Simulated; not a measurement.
**Charge transition levels of a Si vacancy in α-quartz SiO2**

Supercell of 71 atoms (a = 9.902 Å, b = 9.902 Å, c = 10.886 Å, α = 90.00°, β = 90.00°, γ = 120.00°), the single k point (¼, ¼, ¼) without its symmetry partners, the program with PAW and plane waves, without spin–orbit coupling. Each charge state was relaxed with PBEsol; other functionals are single points on PBEsol atoms; where several starts ran, each row takes the lowest. The valence top and gap of the host come from its small cell on a dense mesh, with the band extrema sought between the mesh points, lined up by the mean potential. Energies hold the monopole and alignment terms (assumed dielectric constant 4.5) and put the Fermi level at the host's valence top.

HSE06 (host gap 7.67 eV):

| charge | energy less that of q = −1 (eV) | moment (μB) | nearest atoms to the placed atom or the middle of the vacant sites (Å) |
| --- | --- | --- | --- |
| −1 | 0.000 | 3.0 | O 1.46, O 1.46, O 1.68, O 1.70 |
| −3 | 9.630 | 1.0 | O 1.88, O 1.89, O 2.07, O 2.07 |
| −4 | 15.472 | 0 (no spin) | O 2.05, O 2.05, O 2.33, O 2.34 |

Problem. Where do the HSE06 transition levels lie? A level (q/q′) is [E(q′) − E(q)]/(q − q′).

Solution. Among the charges computed, from the valence top: (−1/−3) at 4.81 eV, across charges that are missing here (it is a level only if those are never the lowest); (−3/−4) at 5.84 eV.

PBEsol (host gap 5.72 eV):

```csv
charge,energy less that of q = +1 (eV),moment (μB),nearest atoms to the placed atom or the middle of the vacant sites (Å)
+1,0.000,5.0,"O 1.31, O 1.37, O 1.50, O 1.76"
−1,1.558,3.0,"O 1.46, O 1.46, O 1.68, O 1.70"
−3,8.599,1.0,"O 1.88, O 1.89, O 2.07, O 2.07"
−4,13.599,0 (no spin),"O 2.05, O 2.05, O 2.33, O 2.34"
```

Problem. Where do the PBEsol transition levels lie? A level (q/q′) is [E(q′) − E(q)]/(q − q′).

Solution. Among the charges computed, from the valence top: (+1/−1) at 0.78 eV, across charges that are missing here (it is a level only if those are never the lowest); (−1/−3) at 3.52 eV, across charges that are missing here (it is a level only if those are never the lowest); (−3/−4) at 5.00 eV.

Semilocal functionals tend to spread a hole or an electron that a hybrid traps, and a hybrid on PBEsol atoms lacks the distortion that traps it.

Each state relaxed from few starts and may have missed a lower structure; the structure can change with the charge, also beyond the atoms listed.

The alignment term reaches 0.31 eV here, and the levels are uncertain by a good part of that.

Removing a silicon atom leaves oxygen dangling orbitals that act as deep acceptors, and both functionals place (−1/−3) and (−3/−4) in the upper half of the gap. Although these orbitals are O 2p in character, like the valence top, each added electron must enter an already negative, weakly screened cavity, which pushes the levels upward. The same repulsion, with the pull of the remaining silicon neighbours, probably drives the oxygens outward from −1 to −4; between +1 and −1 the longest listed distance instead shrinks slightly.

In the spin-polarised states the moment matches the number of holes relative to the filled-shell −4 configuration, so the holes stay unpaired. This is at odds with the known tendency of hole-rich oxygen neighbours to pair into peroxy bonds, and suggests that the relaxations stayed in a high-spin local minimum. Such pairing at −1, if lower in energy, would move (−1/−3) further up, so the computed levels don't establish where the vacancy stops accepting electrons in its ground state.

Wall times, where recorded: PBEsol single point (4 runs, 2 to 72 atoms), 2.1 to 27 s each on 7 to 8 threads, plus one NVIDIA GB300 GPU for 2 of the runs; PBEsol relaxation (4 runs, 71 atoms), 3.6 to 6.1 min each on 7 threads; HSE06 single point (7 runs, 2 to 72 atoms), 3.9 s to 26 min each on 2 to 8 threads, plus one NVIDIA GB300 GPU for one of the runs. They ran on 2 to 8 threads of Arm Neoverse V2 (where recorded), plus one NVIDIA GB300 GPU for 3 of the runs. Launch command of the longest: `dft run in.yaml --threads 7 --pin off --max-ram 26600MiB --runs-dir r --events-out ev --progress --plain`. Each time covers all that its run computed. Some machines were shared with other jobs. The program was a development build.
